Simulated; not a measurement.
All numbers below come from DFT PBE, scalar-relativistic, plane waves, PAW. All cells share a 420 eV cutoff and Γ-centred k meshes spaced at most about 0.3 Å⁻¹ (about 0.25 or finer for metals, 2π included). No spin polarisation.

Temperature and zero-point effects are left out.

**Question.** Which of these relaxed structures of Si2As2O is the lowest in energy?
A.

```
Si As O
1.0
     4.33273    0.00000    0.00000
    -2.16637    3.75226    0.00000
     0.00000    0.00000    5.19739
Si As O
2 2 1
Direct
  0.33333 0.66667 0.50000
  0.66667 0.33333 0.50000
  0.33333 0.66667 0.00000
  0.66667 0.33333 0.00000
  0.00000 0.00000 0.50000
```

B.

```
Si As O
1.0
     4.31517    0.00000    0.00000
     0.00000    4.31517    0.00000
     0.00000    0.00000   10.37518
Si As O
4 4 2
Direct
  0.00000 0.00000 0.00000
  0.50000 0.50000 0.00000
  0.00000 0.50000 0.61146
  0.50000 0.00000 0.38854
  0.00000 0.00000 0.50000
  0.50000 0.50000 0.50000
  0.00000 0.50000 0.84975
  0.50000 0.00000 0.15025
  0.00000 0.50000 0.07621
  0.50000 0.00000 0.92379
```

C.

```
Si As O
1.0
     2.78149    0.00000    0.00000
    -1.39074    2.40884    0.00000
     0.00000    0.00000   12.75549
Si As O
2 2 1
Direct
  0.00000 0.00000 0.62954
  0.00000 0.00000 0.37046
  0.00000 0.00000 0.83181
  0.00000 0.00000 0.16819
  0.00000 0.00000 0.50000
```

**Answer.** C. The next of these, B, lies 0.49 eV/atom higher. Forms: C P6/mmm; B P4/nmm; A P6/mmm. Counting As or Si atoms around O (for each partner element, those within 1.25 times its shortest distance or 1.15 times the sum of covalent radii, where it is the nearest in units of that sum or under 1.3; the shortest distance is added where it exceeds 1.18 times the sum of covalent radii): C has O 2; B has O 5 from 2.3 Å; A has O 6 from 2.5 Å. A holds Si–Si nets (shortest 2.50 Å) and As–As nets (shortest 2.50 Å) (bonds between like non-metal atoms; other contacts aren't counted). All come from invented guesses.

The k mesh leaves some 4 meV/atom of noise in the energy of each metallic cell. Weakly bound directions are ill-defined at this level, which has no dispersion term (P6/mmm at 17.1 Å³/atom), and this can change margins and order among such cells. Cells relaxed within their symmetry can be saddle points. Some structure types and database cells were kept out of the candidates from the start, so a known form may be missing.
